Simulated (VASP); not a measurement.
**MgSe in VASP: one cell, several levels of theory**

MgSe (zincblende), under -1.3 % biaxial strain in x and y, free along z is computed at one geometry. Runs: PBE, r2SCAN. The results are then set beside those of the unnamed code for the same cell. This is a trial cell built on a prototype, not taken from a measured structure, and it needn't be the compound's ground state.

The runs shown are made with VASP 6.6.1. PAW datasets, plane waves. The structure was generated, not taken from experiment, and needn't be the ground state; spin polarisation is off.

## 1. Starting point

The cell comes from an earlier relaxation with r2SCAN in another program, then strained, with the atoms relaxed again.

The symmetry is I-4m2 (No. 119, tetragonal); a = 4.149 Å, c = 6.053 Å in the conventional setting, 26.05 Å³ an atom. Near Mg stand 4 Se at 2.57 Å; near Se stand 4 Mg at 2.57 Å.

Structure file:

```xyz
2
Lattice="0.0000 2.9337 3.0266 2.9337 0.0000 3.0266 2.9337 2.9337 0.0000" Properties=species:S:1:pos:R:3 pbc="T T T"
Mg    0.0000    0.0000    0.0000
Se    1.4668    1.4668    1.5133
```

## 2. PBE at this geometry

The input, INCAR:

```
ENCUT = 520.000000
SIGMA = 0.020000
EDIFF = 1.00e-07
GGA = PE
PREC = Accurate
IBRION = -1
ISIF = 2
ISMEAR = -1
NBANDS = 11
NELM = 120
NSW = 0
LASPH = .TRUE.
LCHARG = .TRUE.
LELF = .TRUE.
LWAVE = .FALSE.
LREAL = .FALSE.
```

The input, KPOINTS:

```
KPOINTS created by Atomic Simulation Environment
0
Gamma
8 8 8
0 0 0
```

The input, KPOINTS_OPT:

```
special points
6
Reciprocal
0.0000000000 0.0000000000 0.0000000000 1
-0.5000000000 -0.5000000000 0.0000000000 1
-0.3750000000 -0.3750000000 0.2500000000 1
-0.3750000000 0.0000000000 0.3750000000 1
0.0000000000 0.0000000000 0.5000000000 1
-0.5000000000 -0.2500000000 0.2500000000 1
```

The input, POSCAR:

```
Mg Se
 1.0000000000000000
     0.0000000000000000    2.9336960292000001    3.0265581278000000
     2.9336960292000001    0.0000000000000000    3.0265581278000000
     2.9336960292000001    2.9336960292000001    0.0000000000000000
 Mg  Se
   1   1
Cartesian
  0.0000000000000000  0.0000000000000000  0.0000000000000000
  1.4668480146000000  1.4668480146000000  1.5132790639000000
```

Potentials: the recommended PBE PAW datasets, 8 valence electrons in the neutral cell.

On the command line:

```sh
mpirun -np 1 vasp_std
```

Printed to the terminal (iteration lines stand in OSZICAR):

```text
POSCAR found type information on POSCAR MgSe
 POSCAR found :  2 types and       2 ions
 LDA part: xc-table for (Slater+PW92), standard interpolation
 POSCAR, INCAR and KPOINTS ok, starting setup
 FFT: planning ... GRIDC
 FFT: planning ... GRID_SOFT
 FFT: planning ... GRID
 WAVECAR not read
 entering main loop
 Start KPOINTS_OPT (optional k-point list driver)
k-point batch [1-6\6]
```

OSZICAR:

```text
N       E                     dE             d eps       ncg     rms          rms(c)
DAV:   1     0.250900994599E+02    0.25090E+02   -0.31618E+03  1314   0.557E+02
DAV:   2    -0.599875488373E+01   -0.31089E+02   -0.29602E+02  1548   0.933E+01
DAV:   3    -0.784889466643E+01   -0.18501E+01   -0.18473E+01  1622   0.252E+01
DAV:   4    -0.786053112311E+01   -0.11636E-01   -0.11636E-01  1533   0.237E+00
DAV:   5    -0.786062926237E+01   -0.98139E-04   -0.98139E-04  1565   0.214E-01    0.300E+00
DAV:   6    -0.753922880346E+01    0.32140E+00   -0.67010E-01  1379   0.290E+00    0.183E+00
DAV:   7    -0.750455293557E+01    0.34676E-01   -0.25602E-01  1517   0.194E+00    0.103E+00
DAV:   8    -0.750996837076E+01   -0.54154E-02   -0.14245E-02  1481   0.623E-01    0.371E-01
DAV:   9    -0.750971940889E+01    0.24896E-03   -0.52456E-04  1531   0.110E-01    0.193E-01
DAV:  10    -0.750982876408E+01   -0.10936E-03   -0.51525E-04  1445   0.957E-02    0.268E-02
DAV:  11    -0.750983872603E+01   -0.99619E-05   -0.60694E-05  1547   0.307E-02    0.271E-02
DAV:  12    -0.750984039956E+01   -0.16735E-05   -0.68107E-06  1556   0.113E-02    0.247E-03
DAV:  13    -0.750984044320E+01   -0.43633E-07   -0.11083E-07  1562   0.178E-03
   1 F= -.75098404E+01 E0= -.75098404E+01  d E =-.109498E-10
       N       E                     dE             ncg
DAV:   1     0.124491641814E+04   -0.13473E+04      132
DAV:   2     0.106461547038E+04   -0.18030E+03      158
DAV:   3     0.105424585502E+04   -0.10370E+02      164
DAV:   4     0.105418207087E+04   -0.63784E-01      156
DAV:   5     0.105418150515E+04   -0.56572E-03      153
DAV:   6     0.105418149587E+04   -0.92770E-05      164
DAV:   7     0.105418149569E+04   -0.17743E-06      167
DAV:   8     0.105418149569E+04   -0.24947E-08      151
```

The lines after F= are the extra pass for the points of KPOINTS_OPT, at fixed density; their E is not a total energy.

OUTCAR, selected sections:

```text
k-points           NKPTS =     59   k-points in BZ     NKDIM =     59   number of bands    NBANDS=     11

   NELECT =       8.0000    total number of electrons

   dimension x,y,z NGX =    32 NGY =   32 NGZ =   32
   dimension x,y,z NGXF=    64 NGYF=   64 NGZF=   64

  energy-cutoff  :      520.00
  volume of cell :       52.10
      direct lattice vectors                 reciprocal lattice vectors
     0.000000000  2.933696029  3.026558128    -0.170433472  0.170433472  0.165204162
     2.933696029  0.000000000  3.026558128     0.170433472 -0.170433472  0.165204162
     2.933696029  2.933696029  0.000000000     0.170433472  0.170433472 -0.165204162

 k-points in reciprocal lattice and weights: KPOINTS created by Atomic Simulation Env
   0.00000000  0.00000000  0.00000000       0.002
   0.12500000 -0.00000000  0.00000000       0.016
   0.25000000 -0.00000000  0.00000000       0.016
   0.37500000 -0.00000000  0.00000000       0.016
   0.50000000 -0.00000000  0.00000000       0.008
   0.12500000  0.12500000  0.00000000       0.004
   0.25000000  0.12500000  0.00000000       0.016
   0.37500000  0.12500000  0.00000000       0.016
[... 51 more k-points ...]

 E-fermi :   1.1558

 k-point     1 :       0.0000    0.0000    0.0000
  band No.  band energies     occupation
      1     -10.9059      2.00000
      2       0.6643      2.00000
      3       0.7557      2.00000
      4       0.7557      2.00000
      5       3.4000      0.00000
      6       7.8544      0.00000
      7       7.8710      0.00000
      8       7.8710      0.00000
      9      10.7552      0.00000
     10      11.2990      0.00000
     11      12.4537      0.00000

 k-point     2 :       0.1250   -0.0000    0.0000
  band No.  band energies     occupation
      1     -10.8316      2.00000
      2      -0.0529      2.00000
      3       0.6261      2.00000
      4       0.7034      2.00000
      5       4.1406      0.00000
      6       7.6918      0.00000
      7       8.0291      0.00000
      8       8.0577      0.00000
      9      10.2806      0.00000
     10      10.6950      0.00000
     11      12.4590      0.00000

 k-point     3 :       0.2500   -0.0000    0.0000
  band No.  band energies     occupation
      1     -10.6409      2.00000
      2      -1.2622      2.00000
      3       0.4690      2.00000
      4       0.5860      2.00000
      5       4.9346      0.00000
      6       7.8564      0.00000
      7       8.0951      0.00000
      8       8.2133      0.00000
      9      10.4187      0.00000
     10      10.5333      0.00000
     11      11.6687      0.00000

 k-point     4 :       0.3750   -0.0000    0.0000
  band No.  band energies     occupation
      1     -10.4306      2.00000
      2      -2.1724      2.00000
      3       0.3278      2.00000
      4       0.4794      2.00000
      5       5.0166      0.00000
      6       7.6956      0.00000
      7       7.9592      0.00000
      8       8.6981      0.00000
      9      11.5578      0.00000
     10      11.6749      0.00000
     11      11.8967      0.00000

 k-point     5 :       0.5000   -0.0000    0.0000
  band No.  band energies     occupation
      1     -10.3365      2.00000
      2      -2.5099      2.00000
      3       0.2730      2.00000
      4       0.4380      2.00000
      5       4.9650      0.00000
      6       7.5503      0.00000
      7       7.8108      0.00000
      8       8.9461      0.00000
      9      12.3381      0.00000
     10      13.4051      0.00000
     11      13.6718      0.00000

 k-point     6 :       0.1250    0.1250    0.0000
  band No.  band energies     occupation
      1     -10.8111      2.00000
      2      -0.1087      2.00000
      3       0.5677      2.00000
      4       0.5677      2.00000
      5       4.3799      0.00000
      6       7.3046      0.00000
      7       8.3233      0.00000
      8       8.3233      0.00000
      9       9.2068      0.00000
     10      11.5412      0.00000
     11      13.3567      0.00000

 k-point     7 :       0.2500    0.1250    0.0000
  band No.  band energies     occupation
      1     -10.6621      2.00000
      2      -0.9787      2.00000
      3       0.3728      2.00000
      4       0.4004      2.00000
      5       5.2079      0.00000
      6       7.0913      0.00000
      7       8.0377      0.00000
      8       8.7023      0.00000
      9       9.4560      0.00000
     10      11.5064      0.00000
     11      12.9666      0.00000

 k-point     8 :       0.3750    0.1250    0.0000
  band No.  band energies     occupation
      1     -10.4563      2.00000
      2      -1.8717      2.00000
      3       0.0938      2.00000
      4       0.2993      2.00000
      5       5.5422      0.00000
      6       7.0964      0.00000
      7       8.2216      0.00000
      8       8.5733      0.00000
      9      10.7436      0.00000
     10      12.3139      0.00000
     11      12.4680      0.00000

 k-point     9 :       0.5000    0.1250    0.0000
  band No.  band energies     occupation
      1     -10.3157      2.00000
      2      -2.3608      2.00000
      3      -0.1420      2.00000
      4       0.3115      2.00000
      5       5.5571      0.00000
      6       6.9287      0.00000
      7       8.2541      0.00000
      8       9.1871      0.00000
      9      11.7312      0.00000
     10      13.0855      0.00000
     11      13.3438      0.00000

 k-point    10 :      -0.3750    0.1250    0.0000
  band No.  band energies     occupation
      1     -10.3418      2.00000
      2      -2.2637      2.00000
      3      -0.2215      2.00000
      4       0.4289      2.00000
      5       5.6113      0.00000
      6       7.1262      0.00000
      7       8.1607      0.00000
      8       8.9210      0.00000
      9      11.3311      0.00000
     10      12.1716      0.00000
     11      13.5594      0.00000

 k-point    11 :      -0.2500    0.1250    0.0000
  band No.  band energies     occupation
      1     -10.5144      2.00000
      2      -1.6221      2.00000
      3      -0.0969      2.00000
      4       0.5943      2.00000
      5       5.5976      0.00000
      6       7.5076      0.00000
      7       7.9937      0.00000
      8       8.3258      0.00000
      9       9.9069      0.00000
     10      11.9710      0.00000
     11      12.6311      0.00000

[... the tables of k-points 12 to 59 left out ...]

  Total        0.5665684      0.5665684      0.3749797      0.0000000      0.0000000     -0.0000000
  in kB       17.4242345     17.4242345     11.5321188      0.0000000      0.0000000     -0.0000000
  external PRESSURE =      15.4601959 kB  Pullay stress =       0.0000000 kB

 POSITION                                       TOTAL-FORCE (eV/Angst)
 -----------------------------------------------------------------------------------
      0.00000      0.00000      0.00000         0.000000      0.000000     -0.000000
      1.46685      1.46685      1.51328        -0.000000     -0.000000      0.000000
 -----------------------------------------------------------------------------------
    total drift:                               -0.000000     -0.000000     -0.000000

  FREE ENERGIE OF THE ION-ELECTRON SYSTEM (eV)
  ---------------------------------------------------
  free  energy   TOTEN  =        -7.5098404432 eV

  energy  without entropy=       -7.5098404432  energy(sigma->0) =       -7.50984044
```

Hardware: 1 MPI rank of Intel Xeon 6975P-C, shared host.

The levels at the points of KPOINTS_OPT are read from vasprun.xml.

Band energies at the special points (eV, zero at the top of v, the last band that the electrons fill by count):

```csv
point,v−1,v,c,c+1
Γ,0.00,0.00,2.64,7.10
X,-1.05,-1.05,3.45,5.02
U,-1.97,-0.82,4.37,6.54
K,-1.99,-0.97,4.23,6.29
L,-0.48,-0.32,4.21,6.79
W,-1.92,-1.44,5.25,7.17
```

Gap with PBE: 2.64 eV, direct (Γ). Pressure: 1.55 GPa; the forces vanish within 0.01 eV/Å.

The maps below are laid out on this run's own conventional cell (a, b, c = 4.149, 4.149, 6.053 Å).

Density in a lattice plane of the grid's cell (edges 4.15 and 6.05 Å, at 0.000 of the third edge), which holds Mg and Se.

Ten even steps from ' ' (-0.21 e/Å³) to '@' (0.85 e/Å³):
```
::::::::::::::::::::::::::::::::
::::::::::::::::::::::::::::::::
::::::::::::::::::::::::::::::::
::::::::::::::::::::::::::::::::
::::::::::::::::::::::::::::::::
::::::::::::::::::::::::::::::::
::::::::::::::::::::::::::::::::
::::::::::::::::::::::::::::::::
::::::::::::::::::::::::::::::::
::::::::::::::------::::::::::::
::::::::::--====++====--::::::::
::::::::--==**##%%##**==--::::::
::::::--==**@@@@@@@@%%**==--::::
::::::--++%%@@**==**@@%%++--::::
::::--==**@@%%--  --%%@@**==--::
::::--==**@@@@**==**@@@@**==--::
::::--==++%%@@@@@@@@@@%%++==--::
::::----==++####%%####++==----::
::::::----======++======----::::
::::::::::--------------::::::::
```
Columns run along the first of these edges and rows up along the second, over one cell in 16 and 20 even steps from the bottom left corner. Atoms in the plane (fractional): Mg at (0.00, 0.00), Se at (0.50, 0.25).

ELF in the same plane.

Ten even steps from ' ' (0.00) to '@' (0.90):
```
        ..::----------::..      
              ......            
......                      ....
........                  ......
....                          ..
                                
                                
                ..              
          ..::------::..        
        ..--++**##**++--..      
      ::==**##%%%%%%##**==::    
    ::==**%%@@@@@@@@@@%%**==::  
  ..--**%%%%@@@@%%@@@@%%%%**--..
  ..++##%%@@%%##**##%%@@%%##++..
..::**%%@@@@%%++--++%%@@@@%%**::
..--##@@@@@@@@##**##@@@@@@@@##--
..--##@@@@@@@@@@%%@@@@@@@@@@##--
  ..**@@@@@@@@@@@@@@@@@@@@@@**..
    ==##%%@@@@%%%%%%@@@@%%##==  
      ::++**##########**++::    
```
Columns run along the first of these edges and rows up along the second, over one cell in 16 and 20 even steps from the bottom left corner. Atoms in the plane (fractional): Mg at (0.00, 0.00), Se at (0.50, 0.25).

Both are smooth fields of the valence electrons: close to the nuclei they are not physical.

Outside the cores ELF peaks at 0.90 on the Se–Mg line, 1.1 Å from Se.

[end of part 1 of 2]

Wall times with 2 atoms in the input: PBE single point, 12 s; r2SCAN single point, 35 s. They ran on one MPI rank of Intel Xeon 6975P-C. Each time covers all that its run computed. The machines were shared with other jobs.
